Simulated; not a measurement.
## NbRu: reading a single point

```
CELL_PARAMETERS angstrom
4.03689 0.00000 0.00000
0.00000 4.03689 0.00000
0.00000 0.00000 3.87249
ATOMIC_POSITIONS crystal
Ru 0.00000 0.00000 0.00000
Nb 0.00000 0.50000 0.50000
Nb 0.50000 0.00000 0.50000
Ru 0.50000 0.50000 0.00000
```

Single point with PBE, no spin polarisation. Cutoff 420 eV, PAW datasets, 8×8×9 Γ-centred k mesh, fermi-dirac filling (width 0.1 eV).

Problem. Describe some of the short contacts.

Solution. Ru–Nb at 2.80 Å: least valence density 0.33 e/Å³ and ELF 0.25 there. Ru–Ru at 2.85 Å: least valence density 0.32 e/Å³ and ELF 0.33 there. Nb–Nb at 2.85 Å: least valence density 0.29 e/Å³ and ELF 0.25 there. Both are smooth PAW fields, read partly inside the augmentation spheres.

Problem. Is it stable against the elements?

Solution. -0.09 eV an atom against the elements' usual phases (free molecules for gases, crystals otherwise, with no correction for O₂ or N₂), so it is bound against them; other compounds may still compete. Relaxing would lower it.

Problem. What happens at the Fermi level?

Solution. It is a metal, with about 5 states/eV a cell as the mean within 0.25 eV of the Fermi level, mostly Ru d (47 %) and Nb d (44 %).

Problem. What does the stress say?

Solution. The pressure is 2.5 GPa (compression positive), so with the atoms held at these fractions the cell would first expand. The principal stresses -4.5, 6.0, 6.0 GPa differ, so its shape would change too.

Problem. How is the charge shared?

Solution. Bader charges in e: Nb +0.88, Ru -0.88. In the mean Nb gives up most and Ru takes most.

Origin: a known structure type with other elements, at an estimated volume, so it need not be a known compound. Caveats: many states at the Fermi level without spin polarisation, so a magnetic state may lie lower.

Run time, from a saved density: 18 s on 1 thread of AMD EPYC 9R45 96-Core Processor (Zen 5), with other jobs on the host, peak memory 0.53 GiB. The time holds forces, stress, Bader, DOS, bands, ELF.
